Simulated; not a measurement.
# Mn3ZnC: the cost of one run

Program: the Python package of the program. Level of theory: DFT PBEsol, plane waves, PAW. These are calculated values, not measurements.

## 1. The system

It takes space group Pm-3m (No. 221, cubic). Conventional cell: a = 3.876 Å, b = 3.876 Å, c = 3.876 Å, α = 90.00°, β = 90.00°, γ = 90.00°. Mn (site symmetry 4/mmm) is surrounded by 2 C at 1.94 Å. Zn (site symmetry m-3m) is surrounded by 12 Mn at 2.74 Å. C (site symmetry m-3m) has 6 Mn at 1.94 Å as nearest neighbours.

No structure file is read: the coordinates are typed or built in the script.

## 2. The script

Input file scf_mn3znc.py:

```python
import sys

import dft as az
import numpy as np


def main() -> None:
    crystal = (
        az.Lattice.of((3.875537, 0.0, 0.0), (0.0, 3.875537, 0.0), (0.0, 0.0, 3.875537))
        .atom('Mn', (0.0, 0.5, 0.5))
        .atom('Mn', (0.5, 0.5, 0.0))
        .atom('Mn', (0.5, 0.0, 0.5))
        .atom('Zn', (0.0, 0.0, 0.0))
        .atom('C', (0.5, 0.5, 0.5))
        .moments(Mn=2.8)
    )

    model = (
        crystal.calculation()
        .pseudopotentials('paw')
        .kpoints(spacing=0.29)
        .spin('collinear')
        .occupations('fermi_dirac')
        .functional(az.Functional.PBESOL)
        .density_of_states(energy_step=0.1, projected=True)
    )
    try:
        done = model.run(threads=1, pin='off')
    except az.NonConvergedError as error:
        sys.exit(f'no convergence: {error}')
    except az.RefusalError as error:
        sys.exit(f'input refused: {error}')
    r = done.report

    energy = r['free_energy_ev']
    print('Mn3ZnC: {:.6f} eV = {:.6f} Ry = {:.6f} Ha'.format(energy, energy / 13.605693, energy / 27.211386))
    print('Fermi level {:.4f} eV, {} k-points, {} symmetry operations'.format(r['fermi_energy_ev'], r['n_kpoints'], r['n_symmetry_ops']))

    dos = done.density_of_states()
    energy = np.asarray(dos.energies_ev) - dos.fermi_ev
    projected = done.projected_density_of_states()
    step = energy[1] - energy[0]
    for index, site in enumerate(projected.sites):
        for shell in site.shells:
            curve = sum(np.sum(part.g_bin_mean_per_ev, axis=0) for part in shell.curves)
            print(f'site {index} {site.species:2s} {shell.label:3s} filled {curve[energy <= 0].sum() * step:7.3f}  at E_F {np.interp(0, energy, curve):7.3f} /eV')

    print(f'net moment {r["magnetization_mub"]:.3f} muB, absolute {r["absolute_magnetization_mub"]:.3f} muB')
    for index, (site, m) in enumerate(zip(done.lattice.sites, r['site_moments_mub'])):
        print(f'  {index:2d} {site.symbol:2s} {m:7.3f}')


if __name__ == '__main__':
    main()
```

## 3. What the engine is handed

The package turns the script's settings into the engine's input:

```yaml
crystal:
  lattice:
    - [3.875537, 0.0, 0.0]
    - [0.0, 3.875537, 0.0]
    - [0.0, 0.0, 3.875537]
  atoms:
    - { symbol: Mn, position: [0.0, 0.5, 0.5] }
    - { symbol: Mn, position: [0.5, 0.5, 0.0] }
    - { symbol: Mn, position: [0.5, 0.0, 0.5] }
    - { symbol: Zn, position: [0.0, 0.0, 0.0] }
    - { symbol: C, position: [0.5, 0.5, 0.5] }
kpoints:
  mp_grid:
    kspacing: 0.29
hamiltonian:
  xc: pbesol
  pseudopotentials:
    kind: paw
magnetization:
  spin_polarized: true
  per_species:
    Mn: 2.8
scf:
  occupations:
    method: fermi_dirac
output:
  dos:
    de: 0.1
    projected: true
```

## 4. Launch

Started as:

```
$ python scf_mn3znc.py
```

What time and memory should one allow on 1 thread of Arm Neoverse V1, shared host?

About 12 s, with a peak of 0.49 GiB.
